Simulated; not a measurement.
## Energy ranking of Sn₂SeS₃ structures

Level of theory: DFT PBE, scalar-relativistic, plane waves, PAW. All cells share a 420 eV cutoff and Γ-centred k meshes spaced at most about 0.3 Å⁻¹ (about 0.25 or finer for metals, 2π included). No spin polarisation.

The zero of energy is the elements' standard structures at the same level; no fitted shifts are applied. The references include grey tin.

All energies are static (0 K, no zero-point motion). The comparison covers the computed candidates alone. Weakly bound directions are ill-defined at this level, which has no dispersion term (P-4m2), and this can change margins and order among such cells. The zero gap of P-4m2, P-3m1, P6/mmm at 24.8 Å³/atom may come from the functional, which often closes small gaps. The reference forms of S and Se are held partly by dispersion forces, which this level lacks.

Invented guesses were relaxed alike, and ends that match in structure were merged. ΔE counts from the first row. Coordination counts S or Se atoms around Sn (for each partner element, those within 1.25 times its shortest distance or 1.15 times the sum of covalent radii, where it is the nearest in units of that sum or under 1.3; a plus sign parts groups by distance over the sum of covalent radii). The ends were matched against large subsets of the Crystallography Open Database and the Materials Project, so a missing match doesn't prove that a structure is unreported.

```tsv
#	reached from	type and space group	atoms	Å³/atom	coordination	ΔE (meV/atom)	gap on mesh (eV)	in databases	checks
1	Zr2Sb3Pd type (P-4m2)	P-4m2 (No. 115)	6	22.2	Sn 5+2	0	0.00	no match	no imaginary mode at Γ (other wave vectors untested)
2	Eu2H3Cl type (P-3m1)	P-3m1 (No. 164)	6	22.4	Sn 6	142	0.00	no match	-
3	Y2Co3Si type (R-3m)	R-3m (No. 166)	6	25.6	Sn 3+1+3	172	0.00	no match	-
4	YbB2Rh3 type (P6/mmm)	P6/mmm (No. 191)	6	24.8	Sn 6	313	0.00	no match	-
5	random cell	I4/mmm (No. 139)	6	27.0	Sn 4	347	0.00	no match	-
6	random cell	P6/mmm (No. 191)	6	33.4	Sn 1+1	696	0.00	no match	-
```

The lowest: Space group P-4m2 (No. 115), tetragonal, a = 3.845 Å, c = 9.027 Å. Sn has 5 S at 2.77–2.80 Å, 2 S at 3.39 Å and 2 Se at 3.39 Å; Se is surrounded by 4 S at 2.72 Å; S on a site of symmetry 2mm has 5 Sn at 2.77–2.80 Å; S on a site of symmetry -4m2 is surrounded by 4 Se at 2.72 Å. Its energy over the elements is −0.13 eV/atom. Whether it is stable depends on the other phases of the system, which aren't compared here. An observed structure of this formula, if there is one, may be missing.

```cif
data_structure
_symmetry_space_group_name_H-M 'P-4m2'
_symmetry_Int_Tables_number 115
_cell_length_a 3.8454
_cell_length_b 3.8454
_cell_length_c 9.0270
_cell_angle_alpha 90.000
_cell_angle_beta 90.000
_cell_angle_gamma 90.000
_cell_volume 133.49
loop_
_atom_site_label
_atom_site_type_symbol
_atom_site_symmetry_multiplicity
_atom_site_Wyckoff_symbol
_atom_site_fract_x
_atom_site_fract_y
_atom_site_fract_z
_atom_site_occupancy
Sn1 Sn 2 g 0.50000 0.00000 0.69068 1
Se1 Se 1 b 0.50000 0.50000 0.00000 1
S1 S 2 g 0.50000 0.00000 0.38381 1
S2 S 1 a 0.00000 0.00000 0.00000 1
```

The second: Space group P-3m1 (No. 164), trigonal, a = 4.135 Å, c = 9.094 Å. Sn has 3 S at 2.72 Å and 3 Se at 3.00 Å; around Se lie 6 Sn at 3.00 Å; around S on a site of symmetry 3m lie 3 Sn at 2.72 Å and 3 S at 2.78 Å; around S on a site of symmetry -3m lie 6 S at 2.78 Å. Counting S or Se atoms around Sn, the first has Sn 5+2 and the second has Sn 6. Cells relaxed within their symmetry can be saddle points. Some types were kept out of the candidates beforehand, so the set may lack a known form.
